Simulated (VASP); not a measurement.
A run of VASP 6.6.1:

The input INCAR:

```
SYSTEM = SiO2
ALGO = Fast ; DIPOL = 0.5 0.5 0.500
EDIFF = 1E-6 ; ENCUT = 520
GGA = PE ; IDIPOL = 3
ISIF = 2 ; ISMEAR = 0
IVDW = 12 ; LASPH = .TRUE.
LCHARG = .FALSE. ; LDIPOL = .TRUE.
LREAL = .FALSE. ; LWAVE = .FALSE.
NBANDS = 15 ; NELM = 80
PREC = Accurate ; SIGMA = 0.02
```

Contents of KPOINTS:

```
k-points
0
G
  9 9 1
  0 0 0
```

Contents of POSCAR:

```
SiO2
1.0
    2.6885251473      0.0000000000      0.0000000000
   -1.3442625737      2.3283310763      0.0000000000
    0.0000000000      0.0000000000     32.0000000000
Si O
1 2
Direct
    0.0000000000      0.0000000000      0.5000000000
    0.3333333333      0.6666666667      0.5286754695
    0.6666666667      0.3333333333      0.4713245305
```

Potentials or basis: VASP PAW PBE potentials, release 64 (Si, O).

Run with:

```console
$ cat potpaw_PBE.64/Si/POTCAR potpaw_PBE.64/O/POTCAR > POTCAR
$ mpirun -np 1 vasp_std > vasp.out
```

Hardware: 1 thread of Intel(R) Xeon(R) 6975P-C (Granite Rapids), on a shared host.

**Question.** How long does it take, and how much memory?

**Answer.** Run time: 26 s on 1 thread of Intel(R) Xeon(R) 6975P-C (Granite Rapids) (shared host), peak memory 0.29 GiB. Counts: scf iterations 20, k points 12.
